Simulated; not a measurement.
All numbers below come from an electronic-structure code, DFT PBE, scalar-relativistic, plane waves, PAW. All cells share a 420 eV cutoff and Γ-centred k meshes spaced about 0.3 Å⁻¹ or finer (0.25 for metals, 2π included). Collinear spin where magnetic atoms keep a moment.

Temperature and zero-point effects are left out.

Two relaxed structures of Fe₂GeO₃:

A. (ferromagnetic moments up to 3.2 μB) Space group P4mm (No. 99), tetragonal, a = 2.881 Å, c = 10.840 Å. Fe on its first site is surrounded by 4 O at 2.06 Å and 1 O at 2.19 Å; Fe on its second site has 4 O at 2.05 Å and 1 O at 2.20 Å; Ge has 4 O at 2.17 Å; O on its first site is surrounded by 4 Fe at 2.05 Å and 1 Fe at 2.19 Å; O on its second site is surrounded by 4 Fe at 2.06 Å and 1 Fe at 2.20 Å; 1 more site not described.

B. (ferromagnetic moments up to 3.3 μB) Space group P4mm (No. 99), tetragonal, a = 3.669 Å, c = 5.704 Å. Around Fe on its first site lie 1 O at 1.84 Å and 4 O at 2.10 Å; around Fe on its second site lie 4 O at 1.85 Å and 1 Ge at 2.41 Å; around Ge lie 1 Fe at 2.41 Å and 4 O at 2.60 Å; around O on a site of symmetry 2mm lie 2 Fe at 1.85 Å and 2 Fe at 2.10 Å; O on a site of symmetry 4mm has 1 Fe at 1.84 Å and 4 Ge at 2.60 Å.

Question: Which would you expect to be lower, and how large is the difference?

Answer: B is lower, by 25 meV/atom. A has space group P4mm (No. 99), 15.0 Å³/atom and no gap on its mesh; B has space group P4mm (No. 99), 12.8 Å³/atom and no gap. The shortest distance is 2.05 Å (Fe–O) in A and 1.84 Å (Fe–O) in B. Both come from trial cells of a structure search, whose lowest cell (P-3m1, 11.5 Å³/atom) lies 37 meV/atom below the lower of the two.

The k mesh leaves some 4 meV/atom of noise in the energy of each metallic cell. No dispersion correction is applied, so the spacing and binding between layers, chains or molecules are poorly described (P4mm at 15.0 Å³/atom), and this can change margins and order among such cells. No Hubbard U is applied to the open shell of Fe. The magnetic state reached may not be the lowest. In such compounds a missing gap is often an artefact of a semilocal functional without U, since the open shell pins the Fermi level. Cells relaxed within their symmetry can be saddle points. Some candidate types were left out of the draw beforehand, so a known form may be missing.

Run times: 3 of the runs behind this (PBE cell relaxation; inputs of 6 atoms) needed 70 s to 14 min of wall time each, on 1 to 4 threads of AMD EPYC 7R13 (Zen 3). Launch command of the longest: `dft run input.yaml --threads 1 --pin off --max-ram 2560MiB --backend cpu --events-out ev --progress --plain --runs-dir out`. The hosts were shared with other jobs. The program was a development build.
